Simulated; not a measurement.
A trial cell of Zn3CdS4, before relaxation:

```
Zn Cd S
1.0
     3.85793    0.00000    0.00000
     0.00000    3.85793    0.00000
     0.00000    0.00000   10.91186
Zn Cd S
3 1 4
Direct
  0.50000 0.50000 0.25000
  0.00000 0.00000 0.50000
  0.50000 0.50000 0.75000
  0.00000 0.00000 0.00000
  0.50000 0.00000 0.37500
  0.00000 0.50000 0.62500
  0.50000 0.00000 0.87500
  0.00000 0.50000 0.12500
```

Method: DFT PBE, scalar-relativistic, plane waves, PAW. Cutoff 420 eV, Gaussian smearing, Γ-centred meshes. Cell and atoms relax first on a coarse mesh and then on a converged one. In between, the cell is made exact in the group found at 0.06 Å. The steps can't lower the symmetry of their start. No spin polarisation.

A guess keeps its type if space group and coordination stay and the shape of the cell changes little (axis ratios within about 15 %, angles within 6°); the volume may change.

Question: Does it keep its structure type, or change into something else?

Answer: It keeps its type. The symmetry stays P-4m2 (No. 115). The volume per atom grows by 6.0 %, from 20.3 to 21.5 Å³. The shortest distance goes from 2.36 Å (Cd–S and Zn–S) to 2.36 Å (Zn–S). The ratio c/a of the conventional cell changes by a factor of 1.01. Counting neighbours within 15 % of an atom's shortest distance, the start has Cd 4, S 4, Zn 4 and the end Cd 4, S 4, Zn 4.

Formation energies are uncorrected and refer to the elements' standard structures at the same level.

Question: At what energy does it end?

Answer: −0.769 eV/atom. It lies below the elements, which doesn't yet make it stable against other compounds or structures.

The last run used an 8×8×4 mesh (in the run's order of axes) for its 8-atom cell and Gaussian smearing of 0.02 eV. The reference form of S is held partly by dispersion forces, which this level lacks. A structure relaxed within its symmetry needn't be a true minimum.

Wall time of the runs with 8 atoms in the input, where recorded: PBE single point, 9.1 s; PBE cell relaxation (2 runs), 67 s to 3.3 min each. They ran on one thread of Intel Xeon at 2.7 GHz. Launch command: `dft run input.yaml --threads 1 --pin off --max-ram 2560MiB --backend cpu --events-out ev --progress --plain --runs-dir out`. The times give a sense of scale, and aren't a controlled comparison. The hosts were shared, and the program was a development build.
